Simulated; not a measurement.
# Structure relaxation of Hf₃B

Method: DFT PBE, scalar-relativistic, plane waves, PAW. Cutoff 420 eV, Γ-centred k mesh, Gaussian smearing, no spin polarisation in the final step.

Hf₃B was placed on the BiF3 (D0_3) structure type (Fm-3m, No. 225), with B in place of Bi, Hf in place of F, at a guessed volume.

```xyz
4
Lattice="0.0000 3.3389 3.3389 3.3389 0.0000 3.3389 3.3389 3.3389 0.0000" Properties=species:S:1:pos:R:3 pbc="T T T"
Hf    3.3389    3.3389    3.3389
Hf    1.6695    1.6695    1.6695
Hf    5.0084    5.0084    5.0084
B     0.0000    0.0000    0.0000
```

Cell and atoms relax at zero pressure; the relaxation can't lower the symmetry of the start. After a coarse first stage the cell is made exact in the group found at 0.06 Å.

Formation energies are uncorrected and refer to the elements' standard structures at the same level.

Question: Which crystal results?

Answer: It keeps Fm-3m (No. 225). The result has the BiF3 (D0_3) structure. Conventional cell: a = 6.560 Å. Around Hf on Wyckoff site b (1 atom of the primitive cell) lie 8 Hf at 2.84 Å and 6 B at 3.28 Å; around Hf on Wyckoff site c (2 atoms of the primitive cell) lie 4 B at 2.84 Å, 4 Hf at 2.84 Å and 6 Hf at 3.28 Å; B is coordinated by 8 Hf at 2.84 Å and 6 Hf at 3.28 Å.

```
Hf B
1.0
     0.00000    3.27983    3.27983
     3.27983    0.00000    3.27983
     3.27983    3.27983    0.00000
Hf B
3 1
Direct
  0.50000 0.50000 0.50000
  0.25000 0.25000 0.25000
  0.75000 0.75000 0.75000
  0.00000 0.00000 0.00000
```

Question: What are its volume, energy, density and gap?

Answer: The volume per atom is 17.64 Å³. The density is 12.86 g/cm³, the energy over the elements is 0.60 eV/atom and the gap on the 12×12×12 mesh is 0 eV (a metal).

The final run used a 12×12×12 mesh on its 4-atom cell and 0.10 eV smearing. The k mesh leaves about 4 meV/atom of noise in metals. Spin–orbit coupling is left out. Symmetry constrained the relaxation, so the result can be a saddle point. The steps took roughly 2.3 core-minutes in all.